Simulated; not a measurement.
Calculated 91Zr nuclear quadrupole resonance for ZrO2 under strain

Cell: a diffraction structure from the COD, relaxed with PBE at fixed cell and then changed (z stretched by 2 %, ions relaxed).

```cif
data_structure
_symmetry_space_group_name_H-M 'P 1'
_symmetry_Int_Tables_number 1
_cell_length_a 3.5961
_cell_length_b 3.5961
_cell_length_c 5.2805
_cell_angle_alpha 90.000
_cell_angle_beta 90.000
_cell_angle_gamma 90.000
_cell_volume 68.29
loop_
_atom_site_label
_atom_site_type_symbol
_atom_site_fract_x
_atom_site_fract_y
_atom_site_fract_z
_atom_site_occupancy
Zr1 Zr 0.00000 0.00000 0.00000 1
Zr2 Zr 0.50000 0.50000 0.50000 1
O3 O 0.00000 0.50000 0.19436 1
O4 O 0.00000 0.50000 0.69436 1
O5 O 0.50000 0.00000 0.30564 1
O6 O 0.50000 0.00000 0.80564 1
```

Sites (sets of like atoms) are named by element and the number of their first atom in this list.

Method: Kohn–Sham DFT, PBE, plane waves and PAW, scalar-relativistic, 420 eV cutoff, Γ-centred 8×8×6 k-points, Fermi–Dirac smearing 0.02 eV.

91Zr: I = 5/2, Q = -176.0 mb (year-2017 value). Static lattice, zero field.

Question: Predict the zero-field 91Zr lines of each site.

Answer: For I = 5/2 and η = 0 the lines are 3|C_Q|/20 and twice that; η pulls their ratio below 2.

```
site  atoms  V_zz (10²¹ V/m²)  C_Q (MHz)     η  line frequencies (MHz)
  Zr   1, 2              6.07      -25.8  0.00              3.88, 7.75
```

An axis of threefold or higher order runs through Zr, so V_zz lies along it and η is zero.

Without spin–orbit coupling (the program notes it for Zr) the gradients can shift by some per cent, and by up to a factor of two, as the program warns.

The run behind this (6 atoms in its input) needed 14 s of wall time on one thread of Intel Xeon 6975P-C (Granite Rapids), with a peak memory of 0.48 GiB. The command was `dft run input.yaml --threads 1 --pin off --max-ram 3072MiB --backend cpu --events-out ev --progress --plain --runs-dir out`. The host was shared, so the time is rough. The program was a development build.
